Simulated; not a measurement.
Theory: DFT PBE, scalar-relativistic, plane waves, PAW. All cells share a 420 eV cutoff and Γ-centred k meshes spaced about 0.3 Å⁻¹ or finer (0.25 for metals, 2π included). No spin polarisation.

These relaxed cells of Be₃ZnTe₄ all derive from the zinc-blende structure, more or less distorted, and differ in how Be and Zn are arranged on its sites.

Cell 1.

```
Be Zn Te
1.0
    -2.89846    2.89846    5.77751
     2.89846   -2.89846    5.77751
     2.89846    2.89846   -5.77751
Be Zn Te
3 1 4
Direct
  0.25000 0.75000 0.50000
  0.75000 0.25000 0.50000
  0.50000 0.50000 0.00000
  0.00000 0.00000 0.00000
  0.86639 0.39460 0.00000
  0.13361 0.13361 0.52821
  0.39460 0.86639 0.00000
  0.60540 0.60540 0.47179
```

Cell 2.

```
Be Zn Te
1.0
     2.04702    1.18185   13.42285
    -2.04702    1.18185   13.42285
     0.00000   -2.36369   13.42285
Be Zn Te
3 1 4
Cartesian
  0.0000 0.0000 9.9554
  0.0000 0.0000 20.1325
  0.0000 0.0000 30.3165
  0.0000 0.0000 40.2328
  0.0000 0.0000 37.5835
  0.0000 0.0000 7.5005
  0.0000 0.0000 17.6799
  0.0000 0.0000 27.8744
```

Cell 3.

```
Be Zn Te
1.0
     5.79581    0.00000    0.00000
     0.00000    5.79581    0.00000
     0.00000    0.00000    5.79581
Be Zn Te
3 1 4
Direct
  0.50000 0.00000 0.50000
  0.00000 0.50000 0.50000
  0.50000 0.50000 0.00000
  0.00000 0.00000 0.00000
  0.73922 0.73922 0.26078
  0.73922 0.26078 0.73922
  0.26078 0.73922 0.73922
  0.26078 0.26078 0.26078
```

Task: Which ordering is lowest in energy, and how far above it lie the others?

Result: Cell 1 (I-42m) is lowest; cell 3 (P-43m) lies 8 meV/atom higher and cell 2 (R3m) lies 13 meV/atom higher. Cell 1, 24.3 Å³/atom, gap 2.02 eV on its mesh: Be on a site of symmetry -4 is surrounded by 4 Te at 2.47 Å; Be on a site of symmetry -42m has 4 Te at 2.45 Å; around Zn lie 4 Te at 2.64 Å; Te has 3 Be at 2.45–2.47 Å and 1 Zn at 2.64 Å. Cell 3, 24.3 Å³/atom, gap 1.87 eV on its mesh: Be has 4 Te at 2.48 Å; Zn is surrounded by 4 Te at 2.62 Å; around Te lie 3 Be at 2.48 Å and 1 Zn at 2.62 Å. Cell 2, 24.4 Å³/atom, gap 1.77 eV on its mesh: around Be on its first site lie 4 Te at 2.45–2.49 Å; Be on its second site has 4 Te at 2.45–2.49 Å; Zn has 4 Te at 2.59–2.65 Å; Te on its first site has 3 Be at 2.49 Å and 1 Zn at 2.65 Å; 4 more sites not described.

Spin–orbit coupling, which can matter for Te, is left out. Kohn–Sham gaps at this level usually fall short of measured ones. The missing spin–orbit coupling can work the other way here. With atoms moved at random, cell 1 came back. Cell 2 and cell 3 had no clear such test and can be saddle points. Other orderings may lie lower. Some structure types and database cells were kept out of the candidates from the start, so a known form may be missing.

Wall times, where recorded: PBE cell relaxation (3 runs, 8 atoms), 35 s to 5.5 min each on one thread; PBE phonon run, 13 min on 3 threads. They ran on Intel Xeon 6975P-C (Granite Rapids). Launch command of the longest: `dft run input.yaml --threads 3 --pin off --max-ram 7680MiB --backend cpu --events-out ev --progress --plain --runs-dir out`. Each time covers all that its run computed. The hosts were shared, and the program was a development build.
